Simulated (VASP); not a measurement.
Set up this calculation in VASP 6.6.1, as the native input.

| Quantity | Value |
| --- | --- |
| Task | single point |
| Functional | r2SCAN |
| Potentials or basis | VASP PAW PBE potentials, release 64 (Sn_d, F) |
| Cutoff | 520 eV |
| k mesh | 8 × 8 × 8 |
| Occupations | gaussian, width 0.1 eV |
| Spin | no spin polarisation |
| Further INCAR settings | ALGO = Normal; EDIFF = 1e-06; NBANDS = 26 |

The structure of SnF3 lies in POSCAR:

```
SnF3                                    
1.0
    4.3258034325      0.0000000000     -0.0000000000
    0.0000000000      4.3258034325     -0.0000000000
   -0.0000000000     -0.0000000000      4.3258034325
  Sn              F             
     1     3
Direct
     0.0000000000000000    0.0000000000000000    0.0000000000000000
     0.5000000000000000    0.0000000000000000    0.0000000000000000
     0.0000000000000000    0.5000000000000000    0.0000000000000000
     0.0000000000000000    0.0000000000000000    0.5000000000000000
```

The cell was built by a generator and needn't be a form met in nature.

One way to write it, as run:

INCAR

```
SYSTEM = SnF3
ALGO = Normal ; EDIFF = 1E-6
ENCUT = 520 ; ISIF = 2
ISMEAR = 0 ; KPAR = 2
LASPH = .True. ; LCHARG = .False.
LMIXTAU = .True. ; LREAL = .False.
LWAVE = .False. ; METAGGA = R2SCAN
NBANDS = 26 ; NELM = 150
PREC = Accurate ; SIGMA = 0.1
```

KPOINTS

```
k-points
0
Gamma
  8 8 8
  0 0 0
```

Potentials or basis: VASP PAW PBE potentials, release 64 (Sn_d, F).

The run is started by

```console
$ cat potpaw_PBE.64/Sn_d/POTCAR potpaw_PBE.64/F/POTCAR > POTCAR
$ mpirun -np 2 vasp_std > vasp.out
```

Results of the run:

The pressure is -2.7 GPa. The band gap on the k mesh is none (metal or under the smearing width).

Caveat: the PAW data sets were made with another functional, which shifts forces and pressure a little; an odd number of electrons without spin polarisation forces a metal; a magnetic or distorted state may lie lower.

Wall time 79 s on 2 MPI ranks on Intel(R) Xeon(R) 6975P-C (Granite Rapids), with other jobs on the host, peak memory 0.21 GiB a rank.
